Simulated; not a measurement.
## Bi, dhcp: geometry optimisation

Theory: DFT, LDA (PW92), plane waves (420 eV) with PAW, scalar-relativistic. (PAW data from PBE, frozen cores regenerated.)

k-point mesh 10×10×3, Fermi-Dirac smearing 0.1 eV, no spin polarisation. Cell and atoms relax.

Starting structure:

```cif
data_structure
_symmetry_space_group_name_H-M 'P 1'
_symmetry_Int_Tables_number 1
_cell_length_a 3.5580
_cell_length_b 3.5580
_cell_length_c 11.6204
_cell_angle_alpha 90.000
_cell_angle_beta 90.000
_cell_angle_gamma 120.000
_cell_volume 127.40
loop_
_atom_site_label
_atom_site_type_symbol
_atom_site_fract_x
_atom_site_fract_y
_atom_site_fract_z
_atom_site_occupancy
Bi1 Bi 0.00000 0.00000 0.00000 1
Bi2 Bi 0.00000 0.00000 0.50000 1
Bi3 Bi 0.33333 0.66667 0.25000 1
Bi4 Bi 0.66667 0.33333 0.75000 1
```

The pressure at the start is -4.2 GPa. By how much does the volume change?

From 31.85 to 29.46 Å³ per atom, -7.5 %. The final cell has a = 3.443 Å, c = 11.475 Å (c/a = 3.333).

How much energy does the relaxation gain?

35.9 meV per atom.

Timing: the run behind this (4 atoms in its input) needed 26 s (wall time) on 2 threads of Arm Neoverse N1. The host was shared with other jobs. The program was a development build.
